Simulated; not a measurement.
Below is a relaxed structure of GaB₃As₄. The cell was found from a structure generator's guess, not taken from experiment.

Theory: DFT PBE, scalar-relativistic, plane waves, PAW. Cutoff 420 eV, Γ-centred mesh, Gaussian smearing, no spin polarisation.

```
CELL_PARAMETERS angstrom
5.05594 0.00000 0.00000
0.00000 5.05594 0.00000
0.00000 0.00000 5.05594
ATOMIC_POSITIONS crystal
Ga 0.00000 0.00000 0.00000
B 0.00000 0.50000 0.50000
B 0.50000 0.00000 0.50000
B 0.50000 0.50000 0.00000
As 0.73357 0.73357 0.26643
As 0.73357 0.26643 0.73357
As 0.26643 0.73357 0.73357
As 0.26643 0.26643 0.26643
```

Energies over the elements count from the elements' standard structures at the same level, with no fitted energy shifts.

Problem. What space group does it have?

Solution. P-43m (No. 215), with Ga and B ordered on zinc blende sites. Conventional cell: a = 5.056 Å. Ga is surrounded by 4 As at 2.33 Å; around B lie 4 As at 2.15 Å; around As lie 3 B at 2.15 Å and 1 Ga at 2.33 Å.

Problem. How far does it lie from the elements in energy?

Solution. +0.074 eV/atom. A positive value: parting into the elements would lower its energy.

Problem. Is it a metal?

Solution. No, the gap on the 8×8×8 mesh is 0.47 eV.

The last run used an 8×8×8 mesh for its 8-atom cell and Gaussian smearing of 0.02 eV. Kohn–Sham gaps at this level usually fall short of measured ones. The reference form of As is held partly by dispersion forces, which this level lacks. A structure relaxed within its symmetry needn't be a true minimum. Another cell of GaB3As4 relaxed alike, in P-4m2, lies 48 meV/atom lower, so this cell isn't the stable form at this level.

Wall-clock times with 8 atoms in the input, where recorded: PBE single point, 1.9 s; PBE cell relaxation (3 runs), 9.9 to 37 s each. They ran on one thread of AMD EPYC 9R45 (Zen 5). Launch command: `dft run input.yaml --threads 1 --pin off --max-ram 2560MiB --backend cpu --events-out ev --progress --plain --runs-dir out`. This isn't a like-for-like benchmark. The hosts were shared with other jobs. The program was a development build.
